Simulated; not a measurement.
All numbers below come from an electronic-structure code, DFT PBE, scalar-relativistic, plane waves, PAW. All cells share a 420 eV cutoff and Γ-centred k meshes spaced at most about 0.3 Å⁻¹ (about 0.25 or finer for metals, 2π included). No spin polarisation.

The zero of energy is the elements' standard structures at the same level; no fitted shifts are applied.

These are static total energies at zero pressure. Only the structures computed here compete, so a lower one can exist.

A search for Ti2Ge5Ru gave 5 distinct relaxed structures. Coordination counts Ge atoms around Ru and Ti (those within 1.25 times the shortest such distance or 1.15 times the sum of covalent radii, 1.27 where that leaves under three; a plus sign parts nearer from farther groups; a slash parts the counts of unlike sites). Cells relaxed within their symmetry can be saddle points.

**Question.** Which structure of Ti2Ge5Ru came out lowest?

**Answer.** The one with space group P4/mbm (No. 127), reached from: a cell proposed by chemical analogy. It has a = 9.379 Å, c = 2.961 Å, 16.3 Å³/atom, no gap on the mesh. Ti is surrounded by 10 Ge at 2.80–2.93 Å, 2 Ti at 2.96 Å and 2 Ru at 3.44 Å; Ge on a site of symmetry m is surrounded by 2 Ru at 2.58 Å, 6 Ge at 2.74–3.00 Å and 4 Ti at 2.80–2.93 Å; Ge on a site of symmetry mmm has 4 Ge at 2.74 Å, 4 Ti at 2.82 Å and 2 Ge at 2.96 Å; Ru has 8 Ge at 2.58 Å, 2 Ru at 2.96 Å and 4 Ti at 3.44 Å. Its energy over the elements is −0.18 eV/atom. Whether it is stable depends on the other phases of the system, which aren't compared here. An observed structure of this formula, if there is one, may be missing.

Space group P4/mbm (No. 127). a = 9.379 Å, b = 9.379 Å, c = 2.961 Å, α = 90.00°, β = 90.00°, γ = 90.00°
```csv
atom,site,symmetry,x,y,z
Ti,4h,m.2m,0.6810,0.8190,0.5000
Ge,8i,m..,0.2155,0.9322,0.0000
Ge,2d,m.mm,0.0000,0.5000,0.0000
Ru,2b,4/m..,0.0000,0.0000,0.5000
```

**Question.** How much higher is the Amm2 structure with 16.5 Å³/atom and coordination Ti 4+4/12, Ru 5 (reached from: a cell proposed by chemical analogy)?

**Answer.** 85 meV/atom. It has no gap on its mesh. It holds Ge–Ge pairs (shortest 2.47 Å).

**Question.** How much higher is the P4mm structure with 16.7 Å³/atom and coordination Ti 8/12, Ru 4 (reached from: random cell)?

**Answer.** 94 meV/atom. It has no gap on its mesh.

Some types were kept out of the candidates beforehand, so the set may lack a known form.
